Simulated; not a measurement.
Below is a relaxed structure of Tl3O. The cell was found from a structure generator's guess, not taken from experiment.

These are results of DFT PBE, scalar-relativistic, plane waves, PAW, not measurements. Cutoff 420 eV, Γ-centred mesh, Gaussian smearing, no spin polarisation.

```
Tl O
1.0
     1.73635   -3.14405    0.00000
     1.73635    3.14405    0.00000
     0.00000    0.00000    9.75492
Tl O
3 1
Direct
  0.00000 0.00000 0.82815
  0.00000 0.00000 0.17185
  0.50000 0.50000 0.50000
  0.50000 0.50000 0.00000
```

The zero of energy is the elements' standard structures at the same level (O₂ as a molecule); no fitted shifts are applied.

Question: What space group does it have?

Answer: Cmmm (No. 65). Conventional cell: a = 3.473 Å, b = 6.288 Å, c = 9.755 Å. Around Tl on a site of symmetry mm2 lie 2 O at 2.41 Å, 9 Tl at 3.35–3.64 Å and 2 O at 3.56 Å; around Tl on a site of symmetry mmm lie 10 Tl at 3.47–3.64 Å; O has 4 Tl at 2.41 Å.

Question: What is its formation energy per atom?

Answer: −0.30 eV/atom.

Question: Is it a metal?

Answer: Yes, bands cross the Fermi level on the 12×12×4 mesh.

The last run used a 12×12×4 mesh (in the run's order of axes) for its 4-atom cell and Gaussian smearing of 0.10 eV. These runs have no spin–orbit coupling, which can matter for Tl. An odd number of electrons in the primitive cell allows no gap without spin; a larger cell or a magnetic state could open one. A later test with randomly moved atoms led to a structure 89 meV/atom lower, so this end is a saddle point or a shallow minimum. Another cell of the same search, in P-1, lies 89 meV/atom lower, so this cell isn't the stable form at this level.

Run times: 3 of the runs behind this (PBE cell relaxation; inputs of 4 atoms) needed 38 s to 3.1 min of wall time each, on one thread of Intel Xeon at 2.7 GHz. Launch command: `dft run input.yaml --threads 1 --pin off --max-ram 2560MiB --backend cpu --events-out ev --progress --plain --runs-dir out`. The hosts were shared with other jobs. The program was a development build.
